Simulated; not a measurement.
The calculation used DFT PBE, scalar-relativistic, plane waves, PAW. All cells share a 420 eV cutoff and Γ-centred k meshes spaced at most about 0.3 Å⁻¹ (about 0.25 or finer for metals, 2π included). No spin polarisation.

All energies are static (0 K, no zero-point motion).

Two relaxed structures of Ta₃N:

A.

```yaml
crystal:
  lattice:
    - [3.02178, 0.00000, 0.00000]
    - [-1.51089, 2.61694, 0.00000]
    - [0.00000, 0.00000, 7.55758]
  atoms:
    - { symbol: Ta, position: [0.00000, 0.00000, 0.50000] }
    - { symbol: Ta, position: [0.33333, 0.66667, 0.17359] }
    - { symbol: Ta, position: [0.66667, 0.33333, 0.82640] }
    - { symbol: N, position: [0.00000, 0.00000, 0.00000] }
```

B.

```yaml
crystal:
  lattice:
    - [1.53958, 0.88888, 7.30826]
    - [-1.53958, 0.88888, 7.30826]
    - [0.00000, -1.77776, 7.30826]
  atoms:
    - { symbol: Ta, position: [0.72421, 0.72421, 0.72421] }
    - { symbol: Ta, position: [0.27579, 0.27579, 0.27579] }
    - { symbol: Ta, position: [0.50000, 0.50000, 0.50000] }
    - { symbol: N, position: [0.00000, 0.00000, 0.00000] }
```

**Question.** Which is lower in energy, and by how much?

**Answer.** B is lower, by 113 meV/atom. A has space group P-3m1 (No. 164), 14.9 Å³/atom and no gap on its mesh; B has space group R-3m (No. 166), 15.0 Å³/atom and no gap. In A, Ta on a site of symmetry -3m has 12 Ta at 3.02 Å; Ta on a site of symmetry 3m is surrounded by 3 N at 2.18 Å and 12 Ta at 3.02–3.15 Å; N has 6 Ta at 2.18 Å. In B, Ta on a site of symmetry 3m is surrounded by 3 N at 2.18 Å and 12 Ta at 2.98–3.09 Å; Ta on a site of symmetry -3m has 12 Ta at 2.98–3.08 Å; N has 6 Ta at 2.18 Å. Origin: A, reached from a Materials Project cell; B, invented.

These runs have no spin–orbit coupling, which can matter for Ta. Cells relaxed within their symmetry can be saddle points.
